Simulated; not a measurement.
**A plane-wave run on BiSb**

input.yaml

```yaml
crystal:
  lattice:
    - [3.929093, 0.0, 0.0]
    - [0.0, 3.929093, 0.0]
    - [0.0, 0.0, 3.929093]
  atoms:
    - { symbol: Bi, position: [0.0, 0.0, 0.0] }
    - { symbol: Sb, position: [0.5, 0.5, 0.5] }
  symmetry: { tolerance: 0.0003 }
kpoints:
  mp_grid: { grid: [9, 9, 9], shift: [0, 0, 0] }
  band_path:
    path:
      - [0.0, 0.0, 0.0]
      - [0.0, 0.5, 0.0]
      - [0.5, 0.5, 0.0]
      - [0.0, 0.0, 0.0]
      - [0.5, 0.5, 0.5]
      - [0.0, 0.5, 0.0]
      - [0.5, 0.5, 0.5]
      - [0.5, 0.5, 0.0]
    npoints: 10
magnetization:
  noncollinear: true
  spin_orbit: true
scf:
  occupations: { method: cold, width: 0.2272 }
  lower_state_search: "off"
  max_iter: 200
hamiltonian:
  pseudopotentials: { kind: paw_fr }
  xc: pbesol
basis:
  ecutwfc: 420
  fft_grid_basis: typed
output:
  forces: true
  stress: true
  eigenvalues: true
  bader: true
  populations: true
  elf: true
  write_potential: true
  volumetric_format: npy
  dos:
    e_range: [-12, 8]
    de: 0.05
    projected: { site_lists: { Bi: [Bi], Sb: [Sb] } }
    method: { smearing: { sigma: 0.1, scheme: gaussian } }
checkpoint:
  read: saved_state
```

Command:

```sh
dft run input.yaml --threads 2 --pin off --max-ram 5120MiB --backend cpu --events-out ev --progress --plain --runs-dir out
```

The saved state is an earlier solution for the same cell, perhaps on another mesh. The state carries no moments; the state need not be the lowest.

Excerpt of what it printed:

```
SCF iter   1: F=—  Δρ=1.08e-3  dr2=1.79e-3  dr2_m=0.00e0 (ungated)  |M|=0.00e0 ∫|m|=0.00e0 μB
SCF iter   2: F=—  S|Δr|=    0.00e0  Δρ=7.98e-4  dr2=9.87e-4  dr2_m=0.00e0 (ungated)  |M|=0.00e0 ∫|m|=0.00e0 μB
SCF iter   3: F=—  S|Δr|=    0.00e0  Δρ=7.97e-5  dr2=2.28e-6  dr2_m=0.00e0 (ungated)  |M|=0.00e0 ∫|m|=0.00e0 μB
SCF iter   4: F=—  S|Δr|=    0.00e0  Δρ=3.02e-5  dr2=4.73e-7  dr2_m=0.00e0 (ungated)  |M|=0.00e0 ∫|m|=0.00e0 μB
SCF iter   5: F=-18692.9978 eV  S|Δr|=    0.00e0  Δρ=6.30e-6  dr2=3.00e-8  dr2_m=0.00e0 (ungated)  |M|=0.00e0 ∫|m|=0.00e0 μB
Magnetization: |M| = 0.0000 μB,  M = (+0.0000, +0.0000, +0.0000) μB
Absolute magnetization: 0.0000 μB (∫|m|)
  site 0: m = (+0.0000, +0.0000, +0.0000) μB, |m| = 0.0000 μB  (R = 1.40 Å)
  site 1: m = (+0.0000, +0.0000, +0.0000) μB, |m| = 0.0000 μB  (R = 1.40 Å)
Free energy (F): -18692.9978 eV
Harris-Foulkes:  -18692.9978 eV  (|F-HF|=6.44e-10)
Internal energy: -18693.0064 eV  (E = F + TS)
E sigma→0 (E₀):  -18693.0006 eV
Entropy (-TS):   0.0086 eV (4.319 meV/atom)
Fermi energy:    10.6174 eV
--- Stress (GPa, compression-positive) ---
       -3.4734       0.0000       0.0000
        0.0000      -3.4734       0.0000
        0.0000       0.0000      -3.4734
  P = ⅓ Tr σ = -3.4734 GPa (-34.734 kbar)
--- Löwdin populations: 2 sites ---
  site symbol       q [e]
     0     Bi     14.9160
     1     Sb     14.9965
  spilling = 0.0029 (of n_electrons = 30.0000)
```

Origin: a known structure type with other elements, at an estimated volume, so it need not be a known compound. Caveats: wide smearing.

Cost: 15 s on 2 threads of Intel(R) Xeon(R) 6975P-C (Granite Rapids) (shared host), peak memory 0.64 GiB (start from a saved density).
